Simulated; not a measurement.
CuS:

```
Cu S
1.0
     1.71777    2.97527    0.00000
    -5.15332    2.97527    0.00000
     0.00000    0.00000    3.35293
Cu S
2 2
Direct
  0.00000 0.00000 0.00000
  0.50000 0.50000 0.00000
  0.50000 0.83333 0.50000
  0.00000 0.33333 0.50000
```

Measurements of this composition are mostly on another form, of space group No. 194.

The cell isn't the ideal one: another cell of the same crystal, with 4 atoms.

Base run:

```yaml
Program: an electronic-structure code
Functional: PBEsol
Potentials_or_basis: built-in PAW
Cutoff: 420 eV
Density_cutoff: 1680 eV
k_mesh: 6 × 3 × 6
Occupations: gaussian, width 0.05 eV
Spin: collinear spin, antiferromagnetic start
Starting_moments: "[0.6, -0.6, 0.0, 0.0] μB"
Hubbard_terms: Cu d U = 7 eV
```

Its results: band gap on the k mesh none (metal or under the smearing width); pressure -11.2 GPa; net moment 0.00 μB per cell; largest force 0.015 eV/Å.

Question: The run is repeated on the same cell with these changes: hubbard terms from Cu d U = 7 eV to Cu d U = 4 eV. What comes out?

Answer: Band gap on the k mesh none (metal or under the smearing width); pressure -12.5 GPa; net moment 0.00 μB per cell; largest force 0.005 eV/Å.

Caveats: the magnetic or orbital state may not be the lowest; the PAW data sets come from PBE, with cores solved anew for the run's functional, which leaves a small shift of forces and pressure.

Not every run made on this cell is shown here.

Time and hardware: of two timed runs behind this (PBEsol+U single point; inputs of 4 atoms), the shorter took 5.4 s of wall time and the longer 6 s, on 2 threads of Arm Neoverse V2. Launch command: `dft run input.yaml --threads 2 --pin off --max-ram 5632MiB --backend cpu --events-out ev --progress --plain --runs-dir out`. The hosts were shared, so the times are rough. The program was a development build.
